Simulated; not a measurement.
# Two states of FeNi2S4

```xyz
14
Lattice="6.7799 0.0000 0.0000 0.2991 6.8932 0.0000 0.0000 0.0000 20.7494" Properties=species:S:1:pos:R:3 pbc="T T T"
Fe    6.4988    2.1865    9.7659
Fe    3.2451    2.2464   12.2494
Ni    3.1376    3.9321    8.7092
Ni    2.9366    0.5238    8.6187
Ni    4.9798    5.6904   11.0205
Ni    1.5484    5.6763   11.1172
S     6.6145    3.9694   11.1817
S     3.2238    3.9485   10.8755
S     4.5283    2.2947    8.5886
S     4.7820    5.6862    8.8601
S     6.4327    0.3124   11.2004
S     2.9980    0.3875   11.0095
S     1.4654    2.1333    8.5000
S     1.6253    5.6300    8.6649
```

Method: PBE, with U_eff = 3.22 eV on Ni d (atomic projectors), dipole correction along c with an applied field of -0.226 V/Å; PAW, plane waves to 420 eV, 3×3×1 Γ-centred mesh, fermi-dirac occupations (width 0.1 eV), atoms fixed.

State A: Fe1 up, Fe2 up, Ni3 down, Ni4 down, Ni5 down, Ni6 down (collinear spin). State B: Fe1 up, Fe2 up, Ni3 down, Ni4 up, Ni5 down, Ni6 down (collinear spin).

Question: Which state is lower, and how do they differ?

Answer: State A is lower by 0.7 meV an atom at zero smearing. So small a gap isn't resolved on this mesh where a state is a metal.

| state | free energy (meV/atom) | largest moment in a small sphere (μB) | net moment (μB/cell) | gap on mesh (eV) | pressure (GPa) | largest force (eV/Å) |
| --- | --- | --- | --- | --- | --- | --- |
| A | 0.0 | 2.84 | 2.91 | metal | -1.2 | 2.31 |
| B | 1.0 | 2.84 | 4.90 | metal | -1.3 | 2.25 |

Origin: a slab in vacuum, so it need not be a known compound. Caveats: the exchange-correlation potential is rough where the density is thin; another magnetic order, which this cell may not hold, can open a gap; the k mesh is coarse if the cell is a metal; atoms or cell far from equilibrium; stress is the mean over slab and vacuum.

Timing: of two timed runs behind this (inputs of 14 atoms), the shorter needed 75 s of wall time and the longer 78 s, on 4 threads (processor not recorded). The program was a development build.
